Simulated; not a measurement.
## Two states of YCrO₃

```
Cr O Y
1.0
     0.00000    3.99637    3.99637
     3.99637    0.00000    3.99637
     3.99637    3.99637    0.00000
Cr O Y
2 6 2
Direct
  0.00000 0.00000 0.00000
  0.50000 0.50000 0.50000
  0.75000 0.25000 0.25000
  0.25000 0.75000 0.75000
  0.25000 0.75000 0.25000
  0.75000 0.25000 0.75000
  0.25000 0.25000 0.75000
  0.75000 0.75000 0.25000
  0.25000 0.25000 0.25000
  0.75000 0.75000 0.75000
```

Single point with PBEsol, with U_eff = 1.91 eV on Cr d (all-electron-ortho-atomic projectors). Cutoff 420 eV, PAW datasets, 5×5×5 Γ-centred k mesh, fermi-dirac filling (width 0.1 eV).

State A: Cr1 up, Cr2 down (collinear spin). State B: Cr1 up, Cr2 up (collinear spin).

Q: Which state is lower, and how do they differ?

A: State A is lower by 21.6 meV an atom at zero smearing.

| state | free energy (meV/atom) | largest moment in a small sphere (μB) | net moment (μB/cell) | gap on mesh (eV) | pressure (GPa) | largest force (eV/Å) |
| --- | --- | --- | --- | --- | --- | --- |
| A | 0.0 | 2.38 | 0.00 | 1.62 | -24.9 | 0.00 |
| B | 21.6 | 2.39 | 6.00 | 1.03 | -24.1 | 0.00 |

Origin: a known structure type with other elements, at an estimated volume, so it need not be a known compound. Caveats: atoms or cell far from equilibrium; an odd or shifted mesh can miss the band edges, so this level's true gap may be smaller.

Cost: of two timed runs behind this (inputs of 10 atoms), the shorter took 33 s of wall time and the longer 34 s, on 2 threads (processor not recorded). The program was a development build.
